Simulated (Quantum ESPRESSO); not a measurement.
TiSe under changes of volume

One of the cells (19.711 Å³/atom); the others are scaled copies at fixed shape and fractional positions:

```
Ti Se
1.0
     3.40340    0.00000    0.00000
     0.00000    3.40340    0.00000
     0.00000    0.00000    3.40340
Ti Se
1 1
Direct
  0.00000 0.00000 0.00000
  0.50000 0.50000 0.50000
```

The cell comes from a database or a generator and needn't be the stable form of this composition.

* Program: Quantum ESPRESSO 7.5
* Functional: PBE
* Potentials or basis: SSSP 1.3 efficiency PBE
* Cutoff: 748 eV
* Density cutoff: 5987 eV
* k mesh: 8 × 8 × 8
* Occupations: fermi-dirac, width 0.05 eV
* Spin: no spin polarisation

```tsv
volume (Å³/atom)	energy over the lowest point (meV/atom)	pressure (GPa)
18.528	0.00	-10.8
18.923	28.32	-12.1
19.317	59.66	-13.3
19.711	93.63	-14.3
20.105	?	?
20.499	168.14	-15.9
20.894	208.09	-16.5
```

What does the run at 20.105 Å³/atom give?

Energy over the lowest point 129.89 meV/atom; pressure -15.1 GPa.

Worked out: A Birch-Murnaghan fit of order 3 (a polynomial in V^(-2/3)) to the other rows has no minimum within the range. It gives 129.92 meV/atom at 20.105 Å³/atom, against the run's 129.89, and -dE/dV = -15.2 GPa, against -15.1.

Energies are extrapolated to zero smearing.

Cost: 7 timed runs behind this (PBE single point; inputs of 2 atoms) took 25 to 32 s of wall time each (median 29 s), on one thread of AMD EPYC (Zen 3). Launch command: `OMP_NUM_THREADS=1 pw.x -in pw.in > pw.out`. The hosts were shared, so the times are rough.
